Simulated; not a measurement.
**TaNO under strain — N-14 nuclear quadrupole resonance**

Cell: an entry of the Crystallography Open Database (COD), relaxed with PBE at fixed cell and then changed (z compressed by 1 %, ions relaxed).

```
Ta N O
1.0
     4.99000    0.00000    0.00000
     0.00000    5.05000    0.00000
    -0.88509    0.00000    5.07288
Ta N O
4 4 4
Direct
  0.29378 0.04564 0.21555
  0.70622 0.54564 0.28445
  0.70622 0.95436 0.78445
  0.29378 0.45436 0.71555
  0.44225 0.75580 0.48089
  0.55775 0.25580 0.01911
  0.55775 0.24420 0.51911
  0.44225 0.74420 0.98089
  0.06297 0.32840 0.34367
  0.93703 0.82840 0.15633
  0.93703 0.67160 0.65633
  0.06297 0.17160 0.84367
```

Atoms are numbered from 1 in the order listed; like atoms form one site, named after its first atom.

Method: Kohn–Sham DFT, PBE, plane waves and PAW, scalar-relativistic, 420 eV cutoff, Γ-centred 6×6×6 k-points, Fermi–Dirac smearing 0.02 eV.

N-14: I = 1, Q = 20.44 mb (year-2017 value). Static lattice, zero field.

Problem. Predict the zero-field N-14 lines of each site.

Solution. For I = 1 the lines are ν± = (3/4)|C_Q|(1 ± η/3) and ν₀ = |C_Q|η/2.

```tsv
site	atoms	V_zz (10²¹ V/m²)	C_Q (MHz)	η	line frequencies (MHz)
N	5, 6, 7, 8	1.13	0.557	0.61	0.169, 0.333, 0.502
```

Without spin–orbit coupling the gradients at and beside Ta can be off by some per cent, at some sites by more. At this changed cell the PBE pressure is 6 GPa.

The run behind this (12 atoms in its input) took 33 s on 4 threads of Arm Neoverse V1, with a peak memory of 0.87 GiB. Command: `dft run input.yaml --threads 4 --pin off --max-ram 8192MiB --backend cpu --events-out ev --progress --plain --runs-dir out`. The host was shared with other jobs. The program was a development build.
